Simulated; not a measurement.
Theory: DFT PBE, scalar-relativistic, plane waves, PAW. All cells share a 420 eV cutoff and Γ-centred k meshes spaced about 0.3 Å⁻¹ or finer (0.25 for metals, 2π included). No spin polarisation.

All energies are static (0 K, no zero-point motion).

Two relaxed structures of Nb2Sb3F:

1.

```
Nb Sb F
1.0
     2.98420    0.00000    0.00000
     0.00000    5.16029    0.00000
     0.00000    0.00000    9.60486
Nb Sb F
2 3 1
Direct
  0.00000 0.50000 0.91953
  0.00000 0.00000 0.61053
  0.50000 0.00000 0.88190
  0.50000 0.00000 0.35283
  0.50000 0.50000 0.65197
  0.50000 0.50000 0.08324
```

2.

```
Nb Sb F
1.0
     3.60516    0.00000    0.00000
     1.40182    5.17346    0.00000
     1.07258    0.82871    6.52143
Nb Sb F
2 3 1
Cartesian
  5.3379 4.1387 5.0730
  0.7417 1.8635 1.4484
  3.6209 1.9617 5.7845
  2.4587 4.0405 0.7369
  2.3389 0.4144 3.2607
  1.2372 3.0011 3.2607
```

Task: Which is lower in energy, and by how much?

Result: Cell 2 is lower, by 80 meV/atom. Cell 1 has space group Pmm2 (No. 25), 24.7 Å³/atom and no gap on its mesh; cell 2 has space group P-1 (No. 2), 20.3 Å³/atom and no gap. Cell 1 holds Sb–Sb chains (shortest 2.98 Å); in cell 2 the shortest Sb–Sb distance is 3.09 Å, near bonding range too. In cell 1, Nb on its first site is surrounded by 2 F at 2.17 Å, 6 Sb at 2.97–3.00 Å and 2 Nb at 2.98 Å; Sb on its first site has 2 Sb at 2.98 Å, 6 Nb at 3.00 Å, 2 F at 3.22 Å and 2 Sb at 3.40 Å; F has 2 Nb at 2.17 Å, 2 F at 2.98 Å and 2 Sb at 3.22 Å; 3 more sites not described. In cell 2, Nb has 1 F at 2.20 Å and 7 Sb at 2.82–3.10 Å; Sb on a site of symmetry 1 is surrounded by 5 Nb at 2.86–3.10 Å, 1 F at 2.99 Å, 7 Sb at 3.09–3.76 Å and 1 F at 3.62 Å; F is surrounded by 2 Nb at 2.20 Å, 2 Sb at 2.81 Å, 2 Sb at 2.99 Å, 4 Sb at 3.60–3.62 Å and 2 F at 3.61 Å; 1 more site not described. Both come from trial cells of a structure search.

Weakly bound directions are ill-defined at this level, which has no dispersion term (Pmm2), and this can change margins and order among such cells. These runs have no spin–orbit coupling, which can matter for Sb. With atoms moved at random, cell 2 came back. Cell 1 had no clear such test and can be a saddle point.

Wall time of the runs, where recorded: PBE cell relaxation (2 runs, 6 atoms), 11 to 13 min each on one thread; PBE phonon run, 28 min on 3 threads. They ran on Intel Xeon Platinum 8259CL (Skylake/Cascade Lake). Launch command of the longest: `dft run input.yaml --threads 3 --pin off --max-ram 7680MiB --backend cpu --events-out ev --progress --plain --runs-dir out`. This isn't a like-for-like benchmark. The hosts were shared with other jobs. The program was a development build.
